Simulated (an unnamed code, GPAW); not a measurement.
# TePtSe with PBE in single-zeta orbitals from a Python script

These are simulated results from GPAW 26.7.0, not measurements. The cell was built from a prototype and was relaxed with r2SCAN in plane waves (unnamed code). It may be hypothetical. It is a single sheet, repeated along a and b, with vacuum along c. All runs are without spin polarisation.

In-plane lattice: a = 3.885 Å, b = 3.885 Å, γ = 120.0°; thickness between the outer nuclei 2.79 Å. Around Pt lie 3 Te at 2.61 Å and 3 Se at 2.67 Å; around Se lie 3 Pt at 2.67 Å and 1 Te at 2.79 Å; around Te lie 3 Pt at 2.61 Å and 1 Se at 2.79 Å.

The basis is minimal: single zeta, one radial function for each shell that the log's basis lists. It describes the filled bands fairly and the empty ones poorly.

Input script:

```python
import json
from ase import Atoms
from gpaw import GPAW, PW, FermiDirac

atoms = Atoms(['Pt', 'Se', 'Te'],
              cell=[[3.885124, 0.0, 0.0], [-1.942562, 3.364616, 0.0], [0.0, 0.0, 30.778305]],
              scaled_positions=[[0.333333, 0.666667, 0.291113], [0.666667, 0.333333, 0.338466], [0.666667, 0.333333, 0.247662]],
              pbc=True)
calc = GPAW(mode='lcao', basis='sz(dzp)', h=0.2, xc='PBE', kpts={'size': (6, 6, 1), 'gamma': True},
            occupations=FermiDirac(0.02), maxiter=100, legacy_gpaw=True, txt='gpaw.txt')
atoms.calc = calc
res = {'energy': atoms.get_potential_energy(force_consistent=True)}
res['electrons'] = calc.get_number_of_electrons()
res['k'] = calc.get_ibz_k_points().tolist()
res['levels'] = [calc.get_eigenvalues(kpt=i).tolist() for i in range(len(res['k']))]
points = [[0.0, 0.0, 0.0], [0.5, 0.0, 0.0], [0.333333, 0.333333, 0.0], [0.133333, 0.133333, 0.0], [0.15, 0.0, 0.0]]
bands = calc.fixed_density(kpts=points, symmetry='off', txt='bands.txt')
res['points'] = [bands.get_eigenvalues(kpt=i).tolist() for i in range(len(points))]
json.dump(res, open('results.json', 'w'))
print('free energy (eV):', round(res['energy'], 5))
```

Command: `python run.py`.

The log gpaw.txt, trimmed of paths, versions and times, then the last line on the terminal. An iter line gives the energy in eV and the logarithms of the changes of orbitals (plane waves alone) and density (c: converged):

```
___ ___ ___ _ _ _
 |   |   |_  | | | |

 | | | | | . | | | |

 |__ |  _|___|_____|  26.7.0
 |___|_|

Input parameters:
  basis: sz(dzp)
  h: 0.2
  kpts: {gamma: True,
         size: (6, 6, 1)}
  maxiter: 100
  mode: lcao
  occupations: {fixmagmom: False,
                name: fermi-dirac,
                width: 0.02}
  xc: PBE

System changes: positions, numbers, cell, pbc, initial_charges, initial_magmoms

Initialize ...

species:
  Pt:
    name:    Platinum
    Z:       78.0
    valence: 16
    core:    62
    charge:  0.0  # [|e|]
    compensation charges:
      type: gauss
      rc: 0.41  # [Å]
      lmax: 2
    cutoffs:
      filter: 2.26  # [Å]
      core: 2.26  # [Å]
    projectors
    | kind |    occ | energy [eV] | rcut [Å] |

    |------|--------|-------------|----------|

    |   6s |  1.000 |      -5.628 |    1.307 |

    |   5p |  6.000 |     -56.051 |    1.371 |

    |   6p |  0.000 |      -0.845 |    1.371 |

    |   5d |  9.000 |      -6.153 |    1.307 |

    |    s |        |      21.583 |    1.307 |

    |    d |        |      21.058 |    1.307 |

    LCAO basis set for Pt:
      Name: sz(dzp)
      Number of radial functions: 4
      Number of spherical harmonics: 12
        l=0, rc=8.5938 Bohr: 6s-sz confined orbital
        l=1, rc=3.5781 Bohr: 5p-sz confined orbital
        l=1, rc=13.6250 Bohr: 6p-sz confined orbital
        l=2, rc=6.0938 Bohr: 5d-sz confined orbital
      Number of RI-basis functions 0

  Se:
    name:    Selenium
    Z:       34.0
    valence: 6
    core:    28
    charge:  0.0  # [|e|]
    compensation charges:
      type: gauss
      rc: 0.27  # [Å]
      lmax: 2
    cutoffs:
      filter: 1.77  # [Å]
      core: 2.67  # [Å]
    projectors
    | kind |    occ | energy [eV] | rcut [Å] |

    |------|--------|-------------|----------|

    |   4s |  2.000 |     -17.277 |    0.847 |

    |   4p |  4.000 |      -6.512 |    1.005 |

    |    s |        |       9.935 |    0.847 |

    |    p |        |      20.699 |    1.005 |

    |    d |        |       0.000 |    0.847 |

    LCAO basis set for Se:
      Name: sz(dzp)
      Number of radial functions: 2
      Number of spherical harmonics: 4
        l=0, rc=5.7344 Bohr: 4s-sz confined orbital
        l=1, rc=7.2656 Bohr: 4p-sz confined orbital
      Number of RI-basis functions 0

  Te:
    name:    Tellurium
    Z:       52.0
    valence: 6
    core:    46
    charge:  0.0  # [|e|]
    compensation charges:
      type: gauss
      rc: 0.36  # [Å]
      lmax: 2
    cutoffs:
      filter: 2.09  # [Å]
      core: 3.17  # [Å]
    projectors
    | kind |    occ | energy [eV] | rcut [Å] |

    |------|--------|-------------|----------|

    |   5s |  2.000 |     -15.089 |    1.180 |

    |   5p |  4.000 |      -5.955 |    1.196 |

    |    s |        |      12.123 |    1.180 |

    |    p |        |      21.256 |    1.196 |

    |    d |        |       0.000 |    1.238 |

    LCAO basis set for Te:
      Name: sz(dzp)
      Number of radial functions: 2
      Number of spherical harmonics: 4
        l=0, rc=6.2500 Bohr: 5s-sz confined orbital
        l=1, rc=8.0156 Bohr: 5p-sz confined orbital
      Number of RI-basis functions 0

Reference energy: -751269.578332  # eV

Spin-paired calculation

Convergence criteria:
 Maximum [total energy] change in last 3 cyles: 0.0005 eV / valence electron
 Maximum integral of absolute [dens]ity change: 0.0001 electrons / valence electron
 Maximum integral of absolute [eigenst]ate change: 4e-08 eV^2 / valence electron
 Maximum number of scf [iter]ations: 100
 (Square brackets indicate name in SCF output, whereas a 'c' in
 the SCF output indicates the quantity has converged.)

Symmetries present (total): 1

  ( 1  0  0)
  ( 0  1  0)
  ( 0  0  1)

36 k-points: 6 x 6 x 1 Monkhorst-Pack grid + [1/12,1/12,0.000000]
20 k-points in the irreducible part of the Brillouin zone
       k-points in crystal coordinates                weights
   0:     0.00000000    0.00000000    0.00000000          1/36
   1:     0.00000000    0.16666667    0.00000000          2/36
   2:     0.00000000    0.33333333    0.00000000          2/36
   3:     0.00000000    0.50000000    0.00000000          1/36
   4:     0.16666667   -0.33333333    0.00000000          2/36
   5:     0.16666667   -0.16666667    0.00000000          2/36
   6:     0.16666667    0.00000000    0.00000000          2/36
   7:     0.16666667    0.16666667    0.00000000          2/36
   8:     0.16666667    0.33333333    0.00000000          2/36
   9:     0.16666667    0.50000000    0.00000000          2/36
          ...
  19:     0.50000000    0.50000000    0.00000000          1/36

Wave functions: LCAO
  Diagonalizer: Serial LAPACK
  Atomic Correction: dense with blas
  Data-type: complex

Occupation numbers: Fermi-Dirac:
  width: 0.0200  # eV

Eigensolver
   LCAO using direct dense diagonalizer

Densities:
  Coarse grid: 16*16*152 grid
  Fine grid: 32*32*304 grid
  Total Charge: 0.000000

Density mixing:
  Method: separate
  Backend: msr1
  Linear mixing parameter: 0.05
  old densities: 10
  Width of damping distribution: 1.1
  Damping of long wavelength oscillations: 20

Hamiltonian:
  XC and Coulomb potentials evaluated on a 32*32*304 grid
  Using the PBE Exchange-Correlation functional
  Interpolation: tri-quintic (5. degree polynomial)
  Poisson solver: FastPoissonSolver using
    Stencil: 8*3+1=25 point O(h^6) finite-difference Laplacian
    FFT axes: [np.int64(0), np.int64(1), np.int64(2)]
    FST axes: []

XC parameters: PBE with 2 nearest neighbor stencil

Total number of cores used: 1

Number of atoms: 3
Number of atomic orbitals: 20
Number of bands in calculation: 20
Number of valence electrons: 28
Bands to converge: occupied
Positions:
   0 Pt    -0.000002    2.243078    8.959965    ( 0.0000,  0.0000,  0.0000)
   1 Se     1.942564    1.121538   10.417410    ( 0.0000,  0.0000,  0.0000)
   2 Te     1.942564    1.121538    7.622617    ( 0.0000,  0.0000,  0.0000)

Unit cell:
           periodic     x           y           z      points  spacing
  1. axis:    yes    3.885124    0.000000    0.000000    16     0.2103
  2. axis:    yes   -1.942562    3.364616    0.000000    16     0.2103
  3. axis:    yes    0.000000    0.000000   30.778305   152     0.2025

  Lengths:   3.885124   3.885124  30.778305
  Angles:   90.000000  90.000000 120.000001

Effective grid spacing dv^(1/3) = 0.2179

iter:   1   -10.753136        c
iter:   2   -10.460297        c -1.23
iter:   3   -10.067601        c -1.30
iter:   4    -9.924677        c -1.55
iter:   5    -9.907967        c -2.05
iter:   6    -9.907599        c -2.53
iter:   7    -9.907154c       c -2.50
iter:   8    -9.906300c       c -2.73
iter:   9    -9.906312c       c -3.75
iter:  10    -9.906301c       c -3.98
iter:  11    -9.906302c       c -4.48c

Converged after 11 iterations.

Energy contributions relative to reference atoms: (reference = -751269.578332)

Kinetic:        +44.781489
Potential:      -41.164689
External:        +0.000000
XC:             -13.670307
Entropy (-ST):   -0.004839
Local:           +0.149625
SIC:             +0.000000
--------------------------
Free energy:     -9.908721
Extrapolated:    -9.906302

Showing only first 2 kpts
 Kpt  Band  Eigenvalues  Occupancy
  0    12     -1.90412    0.16477
  0    13     -1.90247    0.15267
  0    14     -1.08918    0.00000
  0    15     -1.08916    0.00000

  1    12     -2.61463    2.00000
  1    13     -2.23967    2.00000
  1    14     -1.93581    0.60901
  1    15     -1.20631    0.00000

Fermi level: -1.95233

No gap
No difference between direct/indirect transitions

free energy (eV): -9.90872
```

The gap in the log is over the mesh alone; results.json adds the listed points. PBE in single-zeta orbitals gives no gap (an overlap of 0.06 eV at the points read). On the same cell, plane-wave PBE (unnamed code, 12×12×1 k points and the special points) gives no gap (an overlap of 0.08 eV at the points read) and r2SCAN a level spacing of 0.03 eV, too small to call a gap; on shared hosts these took about 30 and 77 core-seconds on the 3-atom cell. Spin-orbit coupling, left out in all these runs, can cut or reorder the gap by tenths of an eV, up to about 1 eV with Pb or Bi.

Spin-orbit coupling is left out, which matters wherever the heavy atoms make up the band edges.
